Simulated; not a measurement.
An input:

```yaml
crystal:
  lattice:
    - [2.5537611755, 0.0, 0.0]
    - [0.0, 2.5537611755, 0.0]
    - [0.0, 0.0, 3.6115636895]
  atoms:
    - { symbol: Fe, position: [0.0, 0.0, 0.0], spin: 2.5 }
    - { symbol: Fe, position: [0.5, 0.5, 0.5], spin: -2.5 }
hamiltonian:
  xc: r2scan
  pseudopotentials:
    kind: paw
    paw:
      Fe: "pseudopotentials/Fe.paw"
basis:
  ecutwfc: 500
  fft_grid_basis: typed
kpoints:
  mp_grid: { grid: [12, 12, 9], shift: [0, 0, 0] }
magnetization:
  spin_polarized: true
scf:
  occupations: { method: fermi_dirac, width: 0.05 }
relax:
  max_steps: 60
  f_tol: 0.01
  cell: {}
```

Terminal output

```
Engine: dft, x86_64-unknown-linux-gnu
Pseudopotentials: kind: paw
Pseudopotential: Fe, paw, valence charge 16, recommended cutoff 500 eV (meta_gga) 
Functional definition: r2SCAN
  parameter k0 = 0.174
  parameter k1 = 0.065
  parameter a1 = 4.9479
  exchange = r2scan_x(k0 = k0, k1 = k1, a1 = a1)
  correlation = r2scan_c
Crystal: 2 atoms, lattice volume = 23.554 Å³
Basis set: ecut = 500 eV, 609 PW (Γ), exchange–correlation on 80×80×108 points (64 copies of the dense FFT grid, shifted against one another)
Bands: 23, of which v1, the nominal top of the filled ones, is band 16 counted from 1 (15 counted from 0)
Symmetry: 16 space group operations
Space group: P4/mmm (ITA 123), of the structure as read, at distance tolerance 2.9e-5 Å
Magnetic group: BNS 123.350 (UNI 1010), of the structure as read, at distance tolerance 2.9e-5 Å
k-points: 140 of 1296
Non-local potential: Fe, projectors of the file, l = 0: 3, l = 1: 2, l = 2: 3, l = 3: 1
PAW form: soft (Blöchl's): semilocal exchange-correlation on the pseudo side does not see the compensation charge
PAW frozen core: Fe, regenerated for the run's functional (the file was generated under x = pbe(κ = 0.804, μ = 0.2195149727645171), c = pbe(β = 0.06672455060314922))
PAW one-centre angular grid: Fe, 590 points (default); XC on 160 Gauss nodes
Initial density: superposition of atomic densities (chi_scale 0.1, normalization cell)
Starting moments: Σ|m| = 5 μB on 2 of 2 sites
Starting magnetic order: antiferromagnet; a translation exchanges its spin sublattices: spin-degenerate at every k-point
Initial wavefunctions: pseudopotential atomic-orbital guess
Functional: x = r2scan, c = r2scan; τ floored in thin density (d = 2e-4 eV/Å³)
the translation (0.5, 0.5, 0.5) carries every atom to within crystal.symmetry.tolerance of an atom of its element with the starting moment reversed, but both spin channels are solved: the dense FFT box has an odd point count along it
SCF iter   1: F=—  HF=-8970.890456 eV  |F-HF|=—  |Δ(HF+E_count)|=         —  Δρ=6.65e-2 (↑6.65e-2 ↓6.65e-2)  dr2=2.43e0  dr2_τ=1.12e-2  dr2_m=1.18e-1  M=0.000 μB ∫|m|=4.938 μB  β_m=0.30  ethr=3.10e-3  ⟨swp⟩=4.5  Hψ=24948  notcnv=0  defer=10
Mixer restart at iter 1: flushing history
SCF iter   2: F=—  HF=-8970.139864 eV  |F-HF|=—  |Δ(HF+E_count)|=   7.51e-1  Δρ=3.44e-2 (↑3.44e-2 ↓3.44e-2)  dr2=2.88e-1  dr2_τ=1.44e-2  dr2_m=1.60e-1  M=-0.000 μB ∫|m|=5.068 μB  β_m=0.30  ethr=3.10e-3  ⟨swp⟩=3.1  Hψ=12509  notcnv=0  defer=176  κ⁻¹=1.0e0(r=1)
...
SCF iter   6: F=—  HF=-8971.144295 eV  |F-HF|=—  |Δ(HF+E_count)|=  8.37e-11  Δρ=6.29e-7 (↑6.29e-7 ↓6.29e-7)  dr2=2.35e-10  dr2_τ=4.21e-13  dr2_m=2.14e-12  M=0.000 μB ∫|m|=4.901 μB  β_m=0.30  ethr=1.00e-12  ⟨swp⟩=1.0  Hψ=3220  notcnv=0  κ⁻¹=1.0e-6(r=5)
SCF iter   7: F=—  HF=-8971.144295 eV  |F-HF|=—  |Δ(HF+E_count)|=  5.09e-11  Δρ=2.89e-7 (↑2.89e-7 ↓2.89e-7)  dr2=4.78e-11  dr2_τ=9.27e-14  dr2_m=2.76e-13  M=0.000 μB ∫|m|=4.901 μB  β_m=0.30  ethr=1.00e-12  ⟨swp⟩=2.1  Hψ=4223  notcnv=0  κ⁻¹=2.9e-7(r=6)
SCF iter   8: F=-8971.144295 eV  HF=-8971.144295 eV  |F-HF|=3.64e-12  |Δ(HF+E_count)|=  1.27e-11  Δρ=1.35e-7 (↑1.35e-7 ↓1.35e-7)  dr2=1.03e-11  dr2_τ=3.74e-14  dr2_m=6.89e-14  M=0.000 μB ∫|m|=4.901 μB  ethr=1.00e-12  ⟨swp⟩=4.0  Hψ=12495  notcnv=0
SCF 10 converged in 8 iterations: F = -8971.144295 eV  dr2 = 1.03e-11
relax step  10: F+E_penalty+E_count = -8971.14429536 eV  Δ(F+E_penalty+E_count) = +2.855e-6 eV  max|allowed force component| = 0.000e0 eV/Å  Δτ_max = 0.0000 Å  P = -0.028 GPa  Ω = 22.629 Å³  stress off target by 4.03e-2 GPa  SCF on the basis re-selected at this cell (its energy is not comparable with the rows above)  (8 SCF iters)
basis re-selected at this cell: Δ(F+E_penalty+E_count) = +2.855e-6 eV, ΔP = -0.000 GPa vs the last step (what re-selecting the basis moved, of the pressure what is left beyond the Pulay correction that the steps carried, after the strain that the cell walked since its last selection, with what the two solves' SCF thresholds leave and, on support functions, any second-order correction that the steps lacked; it is no measure of the basis error at this ecutwfc). This SCF's stress stands 4.03e-2 GPa from its target on what of the cell is left free (relax.cell.stress_tol is 5.00e-2 GPa) and its largest allowed force component is 0.00e0 eV/Å (relax.f_tol is 1.00e-2 eV/Å): within both
SCF converged after 8 iterations
Stability not checked: this state was not tested for a lower state beside it, because the mixer in use, unlike msr1, does not test its closes by its own steps (another_mixer; see scf.mixing.algorithm and scf.lower_state_search)
Magnetization: 0.0000 μB (16.0000 up, 16.0000 down)
Absolute magnetization: 4.9013 μB (∫|ρ↑−ρ↓|, with the PAW one-centre terms)
Spin contamination: 2.1174 ħ² per cell (⟨S²⟩ above its minimum at these occupations)
Per-site moments (μB) at R_I (Å): [(2.347829537596061, 0.9920852426450285), (-2.3478295375960614, 0.9920852426450285)]
Free energy (F): -8971.144295 eV
Harris-Foulkes:  -8971.144295 eV  (|F-HF|=3.64e-12)
Internal energy: -8971.130217 eV  (E = F + TS)
E sigma→0 (E₀):  -8971.137256 eV
Entropy (-TS):   -0.014078 eV (-7.039 meV/atom)
Fermi energy:    18.962917 eV
--- Per-component energies (eV) ---
  E_band       = -468.442194
  E_kinetic    = 699.997867
  E_local      = -4121.562673  (includes V_loc(G=0)·N_el)
  E_nonlocal   = 441.157757
  E_hartree    = 1731.546284
  E_xc         = -227.030904
  E_vxc        = -337.085511  (∫ρ·V_xc dr)
  E_paw        = -2754.899733  (= ΣΔE_a)
  E_vpaw       = -638.334742  (= ΣTr[D̂ρ^β])
  E_aug_tail   = 0.000570  (compensation charges beyond the density's cutoff)
  E_vtau       = 24.292242  (kinetic-family band-sum trace: ∫τ·v_τ [+ j·A + Jᵃ·Aᵃ] dr)
  E_ewald      = -4739.760435
  E_core_change = -0.578950  (= ΣΔE_core)
  E_smearing   = -0.014078  (= −TS)
  E_closure    = 0.000000  (closes the sum)
  Σ components = -8971.144295   (vs F -8971.144295, Δ=0.00e0)
--- Forces (eV/Å), atoms counted from 1 ---
  atom   1  Fe     0.00000000     0.00000000     0.00000000
  atom   2  Fe     0.00000000     0.00000000     0.00000000
  max |Σ_I F_I| component: 1.89e-29 eV/Å
--- Stress (GPa, compression-positive) ---
       -0.040256       0.000000       0.000000
        0.000000      -0.040256       0.000000
        0.000000       0.000000      -0.004376
  P = ⅓ Tr σ = -0.0283 GPa (-0.283 kbar)
--- Relaxed structure (8 steps of the walk, 7 accepted, 2 SCFs on fresh bases) ---
  F+E_penalty+E_count = -8971.14429536 eV   max|allowed force component| = 0.000e0 eV/Å   (the final SCF, on the basis selected at the relaxed cell)
  cell:  # Å, volume = 22.6292 Å³
    - [2.4050551336849177, 1.9168798294576644e-34, 0.0]
    - [1.9168798294576644e-34, 2.4050551336849177, 0.0]
    - [0.0, 0.0, 3.9121789017984008]
  atoms:
    - { symbol: Fe, position: [-4.708861315724862e-36, 6.434446986835036e-86, 0.0] }
    - { symbol: Fe, position: [0.5, 0.5, 0.5] }
```

Command:

```sh
dft run input.yaml --threads 1 --pin off --max-ram 3584MiB --backend cpu --events-out ev --progress --plain --runs-dir out
```

On 1 thread of Intel(R) Xeon(R) Platinum 8259CL CPU @ 2.50GHz (Skylake/Cascade Lake) (shared host) this took about 300 s of wall time and 290 s of CPU time.
